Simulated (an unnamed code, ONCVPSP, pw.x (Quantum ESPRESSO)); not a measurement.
# pw.x on fcc W: one setting changed

Potential: optimised norm-conserving Vanderbilt (ONCV), ONCVPSP 4.0.1.1 (patched build), PBEsol; core [Kr] 4d10 4f14, reference 5s2 5p6 5d4 6s2; waves: 5s+6s: rc 1.85 bohr, ncon 3, nbas 7, qcut 5.7 1/bohr, 2 projectors; 5p: rc 1.80 bohr, ncon 4, nbas 9, qcut 8.9 1/bohr, 2 projectors, debl 2.5 Ha; 5d: rc 2.85 bohr, ncon 4, nbas 9, qcut 5.3 1/bohr, 3 projectors, debl 0.4 Ha; local part: polynomial inside 1.66 bohr (lpopt 5, dvloc0 2 Ha); core correction: Teter function, fcfact 4.75, rcfact 1.8.

The reference run (k-mesh 14³, cutoffs 65/260 Ry, Fermi–Dirac 0.01 Ry, mixing_beta 0.4, conv_thr 1e-9, no spin) gives -4.10 GPa at 15.995 Å³/atom, where all-electron LAPW gives 0.14 GPa. This run, with its own iteration cap, changes input_dft to pbee, a wrong or extreme entry chosen on purpose.

```
&control
  calculation='scf', prefix='x', pseudo_dir='./', outdir='./tmp', tstress=.true., disk_io='none'
/
&system
  ibrav=0, nat=1, ntyp=1, ecutwfc=65, ecutrho=260, nbnd=15,
  occupations='smearing', smearing='fd', degauss=0.01, input_dft='pbee'
/
&electrons
  conv_thr=1e-09, mixing_beta=0.4, electron_maxstep=70
/
ATOMIC_SPECIES
W 1.0 W.UPF
CELL_PARAMETERS angstrom
  0.00000000 1.99979164 1.99979164
  1.99979164 0.00000000 1.99979164
  1.99979164 1.99979164 0.00000000
ATOMIC_POSITIONS crystal
W 0.0000 0.0000 0.0000
K_POINTS automatic
14 14 14 0 0 0
```

```bash
pw.x < W.scf.in > W.scf.out
```

**Question.** How does the run end?

**Answer.** It converges in 8 iterations; the free energy moves by +660.09 eV/atom and the pressure by +297.98 GPa. The name is a misspelling that pw.x reads only in part, so most of exchange and correlation is missing and the result is not meaningful.

```
Exchange-correlation= PBEE
     Message from routine setup:
     using ibrav=0 with symmetry is DISCOURAGED, use correct ibrav instead
     lattice parameter (alat)  =       5.3444  a.u.
     unit-cell volume          =     107.9396 (a.u.)^3
     number of electrons       =        14.00
     number of Kohn-Sham states=           15
     kinetic-energy cutoff     =      65.0000  Ry
     charge density cutoff     =     260.0000  Ry
     scf convergence threshold =      1.0E-09
     Exchange-correlation= PBEE
     number of k points=   104  Fermi-Dirac smearing, width (Ry)=  0.0100
     iteration #  1     ecut=    65.00 Ry     beta= 0.40
     total energy              =    -116.93776038 Ry
     estimated scf accuracy    <       1.02204909 Ry
     iteration #  2     ecut=    65.00 Ry     beta= 0.40
     total energy              =    -116.94457017 Ry
     estimated scf accuracy    <       0.11871392 Ry
     iteration #  3     ecut=    65.00 Ry     beta= 0.40
     total energy              =    -116.97532784 Ry
     estimated scf accuracy    <       0.00052174 Ry
     [... 2 iterations left out ...]
     iteration #  6     ecut=    65.00 Ry     beta= 0.40
     total energy              =    -116.97540211 Ry
     estimated scf accuracy    <       0.00000003 Ry
     iteration #  7     ecut=    65.00 Ry     beta= 0.40
     total energy              =    -116.97540211 Ry
     estimated scf accuracy    <          6.2E-09 Ry
     iteration #  8     ecut=    65.00 Ry     beta= 0.40
     the Fermi energy is    38.6117 ev
!    total energy              =    -116.97540211 Ry
     estimated scf accuracy    <          3.6E-10 Ry
     smearing contrib. (-TS)   =      -0.00370319 Ry
     The total energy is F=E-TS. E is the sum of the following terms:
     one-electron contribution =     -10.11899582 Ry
     hartree contribution      =      12.40810797 Ry
     xc contribution           =      -0.36440272 Ry
     ewald contribution        =    -118.89640834 Ry
     convergence has been achieved in   8 iterations
          total   stress  (Ry/bohr**3)                   (kbar)     P=     2938.74
     Message from routine punch:
     Nothing written, as per user request (disk_io='none')
```

The run took about 34 s on one core of a shared host (Neoverse-N1, 64 threads, 124 GiB, load 44).

The version of Quantum ESPRESSO was 7.5.
